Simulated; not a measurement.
Computed with DFT PBE, scalar-relativistic, plane waves, PAW. Settings: cutoff 420 eV, Γ-centred meshes spaced at most about 0.3 Å⁻¹, and about 0.25 Å⁻¹ or finer for metals (2π included), Gaussian smearing. No spin polarisation.

Each guess is relaxed in cell and atoms at zero pressure, on a coarse mesh first where it starts far from rest and then on a converged one. The steps can't lower the symmetry of the start, but it can rise. Energies are static (0 K, no zero-point motion).

Two unrelaxed guesses for Sc2B2Sb:

Guess 1.

```
Sc B Sb
1.0
     4.11597    0.00000    0.00000
    -2.05799    3.56454    0.00000
     0.00000    0.00000    6.02442
Sc B Sb
2 2 1
Direct
  0.33333 0.66667 0.50000
  0.66667 0.33333 0.50000
  0.00000 0.00000 0.66004
  0.00000 0.00000 0.33996
  0.00000 0.00000 0.00000
```

Guess 2.

```
Sc B Sb
1.0
     4.27904    0.00000    0.00000
    -2.13952    3.70576    0.00000
     0.00000    0.00000    5.75760
Sc B Sb
2 2 1
Direct
  0.33333 0.66667 0.00000
  0.66667 0.33333 0.00000
  0.33333 0.66667 0.50000
  0.66667 0.33333 0.50000
  0.00000 0.00000 0.00000
```

Task: Do they relax into the same structure? If not, which is lower?

Result: No. Guess 1 ends lower, by 0.40 eV/atom. Guess 1: P6/mmm at 17.7 Å³/atom → P6/mmm at 19.8 Å³/atom; Guess 2: P6/mmm at 18.3 Å³/atom → P6/mmm at 21.0 Å³/atom. Counting B or Sb atoms around Sc (for each partner element, those within 1.25 times its shortest distance or 1.15 times the sum of covalent radii, where it is the nearest in units of that sum or under 1.3; a plus sign parts groups by distance over the sum of covalent radii), the end of guess 1 has Sc 6+6 and the end of guess 2 has Sc 5. The end of guess 1 holds B–B pairs (shortest 1.61 Å); in the end of guess 2 the shortest B–B distance is 2.94 Å. End of guess 1. Conventional cell: a = 4.360 Å, c = 6.028 Å. Around Sc lie 3 Sc at 2.52 Å and 6 B at 2.64 Å; B is surrounded by 1 B at 1.61 Å, 1 Sb at 2.21 Å and 6 Sc at 2.64 Å; Sb is surrounded by 2 B at 2.21 Å. End of guess 2. Conventional cell: a = 5.092 Å, c = 4.678 Å. Sc is surrounded by 2 B at 2.34 Å, 3 Sc at 2.94 Å and 3 Sb at 2.94 Å; B has 2 Sc at 2.34 Å and 3 B at 2.94 Å; Sb is surrounded by 6 Sc at 2.94 Å.

Ends held by symmetry can be saddle points. Neither end is the lowest form computed: that has space group R-3m (No. 166) and lies 1.35 eV/atom below the better end. Even the lowest of the cells shown lies +0.62 eV/atom against the elements. These runs have no spin–orbit coupling, which can matter for Sb. Some candidate types were left out of the draw beforehand, so a known form may be missing.
